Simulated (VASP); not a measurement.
# Na, phonons on a machine-learned force field: which settings are enough?

Na, Im-3m (no. 229), 1 atom in the cell. PBE, phonons by finite differences on a machine-learned force field; PAW potentials Na (PBE set). VASP 6.6.1.

Wanted: phonon sorted within 3 cm⁻¹.

Atoms in the training cell: 54; Temperature the field is meant for (K): 240.

The series start from Phonon supercell: 3 × 3 × 3; POTIM: 0.015; NFREE: 2. Each series keeps the choices made before it, and each single choice may use up half of a tolerance. Times cover all steps of a run.

## Phonon supercell

| Phonon supercell | Phonon sorted, largest deviation (cm⁻¹) | Time (s) |
|---|---|---|
| 2 × 2 × 2 | 13.0 | 1.1 |
| 3 × 3 × 3 | 15.3 | 1.2 |
| 4 × 4 × 4 | 11.4 | 1.6 |
| 5 × 5 × 5 | 2.6 | 4.7 |
| 6 × 6 × 6 | 1.8 | 32 |
| 8 × 8 × 8 (reference) | 0.0 | 962 |
| 9 × 9 × 9 | ran out of time | 1560 |

Chosen: 8 × 8 × 8; the next looser run is off by more than half of the tolerance, so convergence isn't shown beyond this value.

## POTIM

| POTIM | Phonon sorted, largest deviation (cm⁻¹) |
|---|---|
| 0.015 | 0.0 |
| 0.005 | 0.0 |
| 0.03 | 0.1 |
| 0.06 | 0.3 |
| 0.1 | 0.8 |

Chosen: 0.005; it ran faster than the first row here, though the host's load varied.

## NFREE

| NFREE | Phonon sorted, largest deviation (cm⁻¹) |
|---|---|
| 1 | 0.0 |
| 2 | 0.0 |
| 4 (reference) | 0.0 |

Chosen: 1, the loosest value from which every tighter one stays within half of the tolerance.

## All choices together

| Input | Phonon sorted, largest deviation (cm⁻¹) |
|---|---|
| primitive cell doubled, single displacements (naive) | 13.0 |
| chosen settings | 0.0 |
| reference settings throughout | 0.0 |

The chosen settings stay within the tolerance of the reference run, but the reference itself isn't shown to be converged in: Phonon supercell.

## The input

INCAR.step1:
```
SYSTEM = Na
ML_LMLFF = .TRUE.
ML_MODE = run
LWAVE = .FALSE.
LCHARG = .FALSE.
IBRION = 2
ISIF = 3
NSW = 300
EDIFFG = -1E-4
```

INCAR.step2:
```
SYSTEM = Na
ML_LMLFF = .TRUE.
ML_MODE = run
LWAVE = .FALSE.
LCHARG = .FALSE.
IBRION = 6
NFREE = 1
POTIM = 0.005
NSW = 1
ISIF = 2
LPHON_DISPERSION = .TRUE.
PHON_NWRITE = -3
```

KPOINTS:
```
k-points
0
Gamma
  1 1 1
```

QPOINTS:
```
path GHNGPH,PN
10
line-mode
reciprocal
 0.0000000000  0.0000000000  0.0000000000  G
 0.5000000000 -0.5000000000  0.5000000000  H

 0.5000000000 -0.5000000000  0.5000000000  H
 0.0000000000  0.0000000000  0.5000000000  N

 0.0000000000  0.0000000000  0.5000000000  N
 0.0000000000  0.0000000000  0.0000000000  G

 0.0000000000  0.0000000000  0.0000000000  G
 0.2500000000  0.2500000000  0.2500000000  P

 0.2500000000  0.2500000000  0.2500000000  P
 0.5000000000 -0.5000000000  0.5000000000  H

 0.2500000000  0.2500000000  0.2500000000  P
 0.0000000000  0.0000000000  0.5000000000  N
```

POSCAR.step1:
```
Na
1.0
   -2.1410000000      2.1410000000      2.1410000000
    2.1410000000     -2.1410000000      2.1410000000
    2.1410000000      2.1410000000     -2.1410000000
Na
1
Direct
    0.0000000000      0.0000000000      0.0000000000
```

POSCAR.step2:
```
Na
1.0
  -17.1280000000     17.1280000000     17.1280000000
   17.1280000000    -17.1280000000     17.1280000000
   17.1280000000     17.1280000000    -17.1280000000
Na
512
Direct
    0.0000000000      0.0000000000      0.0000000000
    0.0000000000      0.0000000000      0.1250000000
    0.0000000000      0.0000000000      0.2500000000
    0.0000000000      0.0000000000      0.3750000000
    0.0000000000      0.0000000000      0.5000000000
    0.0000000000      0.0000000000      0.6250000000
    0.0000000000      0.0000000000      0.7500000000
    0.0000000000      0.0000000000      0.8750000000
    0.0000000000      0.1250000000      0.0000000000
    0.0000000000      0.1250000000      0.1250000000
    0.0000000000      0.1250000000      0.2500000000
    0.0000000000      0.1250000000      0.3750000000
    0.0000000000      0.1250000000      0.5000000000
    0.0000000000      0.1250000000      0.6250000000
    0.0000000000      0.1250000000      0.7500000000
    0.0000000000      0.1250000000      0.8750000000
    0.0000000000      0.2500000000      0.0000000000
    0.0000000000      0.2500000000      0.1250000000
    0.0000000000      0.2500000000      0.2500000000
    0.0000000000      0.2500000000      0.3750000000
    0.0000000000      0.2500000000      0.5000000000
    0.0000000000      0.2500000000      0.6250000000
    0.0000000000      0.2500000000      0.7500000000
    0.0000000000      0.2500000000      0.8750000000
    0.0000000000      0.3750000000      0.0000000000
    0.0000000000      0.3750000000      0.1250000000
    0.0000000000      0.3750000000      0.2500000000
    0.0000000000      0.3750000000      0.3750000000
    0.0000000000      0.3750000000      0.5000000000
    0.0000000000      0.3750000000      0.6250000000
    0.0000000000      0.3750000000      0.7500000000
    0.0000000000      0.3750000000      0.8750000000
    0.0000000000      0.5000000000      0.0000000000
    0.0000000000      0.5000000000      0.1250000000
    0.0000000000      0.5000000000      0.2500000000
    0.0000000000      0.5000000000      0.3750000000
    0.0000000000      0.5000000000      0.5000000000
    0.0000000000      0.5000000000      0.6250000000
    0.0000000000      0.5000000000      0.7500000000
    0.0000000000      0.5000000000      0.8750000000
    0.0000000000      0.6250000000      0.0000000000
    0.0000000000      0.6250000000      0.1250000000
    0.0000000000      0.6250000000      0.2500000000
    0.0000000000      0.6250000000      0.3750000000
    0.0000000000      0.6250000000      0.5000000000
    0.0000000000      0.6250000000      0.6250000000
    0.0000000000      0.6250000000      0.7500000000
    0.0000000000      0.6250000000      0.8750000000
    0.0000000000      0.7500000000      0.0000000000
    0.0000000000      0.7500000000      0.1250000000
    0.0000000000      0.7500000000      0.2500000000
    0.0000000000      0.7500000000      0.3750000000
    0.0000000000      0.7500000000      0.5000000000
    0.0000000000      0.7500000000      0.6250000000
    0.0000000000      0.7500000000      0.7500000000
    0.0000000000      0.7500000000      0.8750000000
    0.0000000000      0.8750000000      0.0000000000
    0.0000000000      0.8750000000      0.1250000000
    0.0000000000      0.8750000000      0.2500000000
    0.0000000000      0.8750000000      0.3750000000
    0.0000000000      0.8750000000      0.5000000000
    0.0000000000      0.8750000000      0.6250000000
    0.0000000000      0.8750000000      0.7500000000
    0.0000000000      0.8750000000      0.8750000000
    0.1250000000      0.0000000000      0.0000000000
    0.1250000000      0.0000000000      0.1250000000
    0.1250000000      0.0000000000      0.2500000000
    0.1250000000      0.0000000000      0.3750000000
    0.1250000000      0.0000000000      0.5000000000
[... 391 lines left out ...]
    0.8750000000      0.1250000000      0.5000000000
    0.8750000000      0.1250000000      0.6250000000
    0.8750000000      0.1250000000      0.7500000000
    0.8750000000      0.1250000000      0.8750000000
    0.8750000000      0.2500000000      0.0000000000
    0.8750000000      0.2500000000      0.1250000000
    0.8750000000      0.2500000000      0.2500000000
    0.8750000000      0.2500000000      0.3750000000
    0.8750000000      0.2500000000      0.5000000000
    0.8750000000      0.2500000000      0.6250000000
    0.8750000000      0.2500000000      0.7500000000
    0.8750000000      0.2500000000      0.8750000000
    0.8750000000      0.3750000000      0.0000000000
    0.8750000000      0.3750000000      0.1250000000
    0.8750000000      0.3750000000      0.2500000000
    0.8750000000      0.3750000000      0.3750000000
    0.8750000000      0.3750000000      0.5000000000
    0.8750000000      0.3750000000      0.6250000000
    0.8750000000      0.3750000000      0.7500000000
    0.8750000000      0.3750000000      0.8750000000
    0.8750000000      0.5000000000      0.0000000000
    0.8750000000      0.5000000000      0.1250000000
    0.8750000000      0.5000000000      0.2500000000
    0.8750000000      0.5000000000      0.3750000000
    0.8750000000      0.5000000000      0.5000000000
    0.8750000000      0.5000000000      0.6250000000
    0.8750000000      0.5000000000      0.7500000000
    0.8750000000      0.5000000000      0.8750000000
    0.8750000000      0.6250000000      0.0000000000
    0.8750000000      0.6250000000      0.1250000000
    0.8750000000      0.6250000000      0.2500000000
    0.8750000000      0.6250000000      0.3750000000
    0.8750000000      0.6250000000      0.5000000000
    0.8750000000      0.6250000000      0.6250000000
    0.8750000000      0.6250000000      0.7500000000
    0.8750000000      0.6250000000      0.8750000000
    0.8750000000      0.7500000000      0.0000000000
    0.8750000000      0.7500000000      0.1250000000
    0.8750000000      0.7500000000      0.2500000000
    0.8750000000      0.7500000000      0.3750000000
    0.8750000000      0.7500000000      0.5000000000
    0.8750000000      0.7500000000      0.6250000000
    0.8750000000      0.7500000000      0.7500000000
    0.8750000000      0.7500000000      0.8750000000
    0.8750000000      0.8750000000      0.0000000000
    0.8750000000      0.8750000000      0.1250000000
    0.8750000000      0.8750000000      0.2500000000
    0.8750000000      0.8750000000      0.3750000000
    0.8750000000      0.8750000000      0.5000000000
    0.8750000000      0.8750000000      0.6250000000
    0.8750000000      0.8750000000      0.7500000000
    0.8750000000      0.8750000000      0.8750000000
```

Commands (each step's output is kept before the next begins):
```
cat potpaw_PBE.64/Na/POTCAR > POTCAR
cp ../ML_FF.fit ML_FF
cp INCAR.step1 INCAR
cp POSCAR.step1 POSCAR
mpirun -np 1 vasp_gam > vasp.out
cp INCAR.step2 INCAR
cp POSCAR.step2 POSCAR
mpirun -np 4 vasp_gam > vasp.out
```

Limits: Negative frequencies stand for imaginary ones: by this field the lattice is unstable there, or the field fails; DFT wasn't run to tell which; the phonons are those of the given lattice: the second step repeats it, not the cell that the first step relaxed.

The chosen input took VASP 6.6.1 675 s on 4 cores (Intel Xeon 6975P-C (Granite Rapids)), a shared host.

## An input that fails: no force field in the folder

What the run shows: ERROR: ML_FF is missing, exiting.
